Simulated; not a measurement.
Level of theory: DFT PBE, scalar-relativistic, plane waves, PAW. The screen uses 420 eV, coarse Γ-centred meshes (up to 0.6 Å⁻¹ on the start cell), Gaussian smearing of 0.2 eV, tolerances of 0.08 eV/Å and 0.8 GPa and 16 steps at most, with the symmetry of each start kept. No spin polarisation. Energies are free energies per atom, good to about 0.1 eV/atom between metallic cells, end volumes are rough, and groups of ends are read at 0.1 Å.

Two trial cells of Ga3BAs4, not yet relaxed:

Cell 1.

```
CELL_PARAMETERS angstrom
-2.66500 2.66500 5.33000
2.66500 -2.66500 5.33000
2.66500 2.66500 -5.33000
ATOMIC_POSITIONS crystal
Ga 0.75000 0.25000 0.50000
Ga 0.25000 0.75000 0.50000
Ga 0.50000 0.50000 0.00000
B 0.00000 0.00000 0.00000
As 0.34800 0.88400 0.00000
As 0.11600 0.11600 0.46400
As 0.65200 0.65200 0.53600
As 0.88400 0.34800 0.00000
```

Cell 2.

```
CELL_PARAMETERS angstrom
4.09981 0.00000 0.00000
0.00000 4.44517 0.00000
0.00000 0.00000 10.80243
ATOMIC_POSITIONS crystal
Ga 0.00000 0.50000 0.57743
Ga 0.50000 0.50000 0.42209
Ga 0.50000 0.00000 0.92845
B 0.00000 0.00000 0.07383
As 0.00000 0.00000 0.36058
As 0.00000 0.50000 0.86482
As 0.50000 0.50000 0.13507
As 0.50000 0.00000 0.63775
```

Question: Does the order of the two change on relaxation?

Answer: As given, cell 1 is lower by 1.04 eV/atom. Relaxed, cell 1 is lower by 0.51 eV/atom, so the order holds. Cell 1 goes from I-42m at 18.9 Å³/atom to I-42m at 20.7 Å³/atom and gains 0.07 eV/atom. Cell 2 goes from Pmm2 at 24.6 Å³/atom to Pmm2 at 20.3 Å³/atom and gains 0.61 eV/atom. The closest pair in cell 1 goes from B–As at 2.14 Å to B–As at 2.13 Å. The closest pair in cell 2 goes from Ga–B at 2.58 Å to B–As at 2.04 Å. At the end: the shortest distance is 2.13 Å (B–As) in cell 1 and 2.04 Å (B–As) in cell 2.

Of two of the runs behind this (PBE cell relaxation; inputs of 8 atoms), the shorter needed 27 s of wall time and the longer 3.4 min, on one thread of Intel Xeon 6975P-C (Granite Rapids). Launch command: `dft run input.yaml --threads 1 --pin off --max-ram 2560MiB --backend cpu --events-out ev --progress --plain --runs-dir out`. The hosts were shared, so the times are rough. The program was a development build.
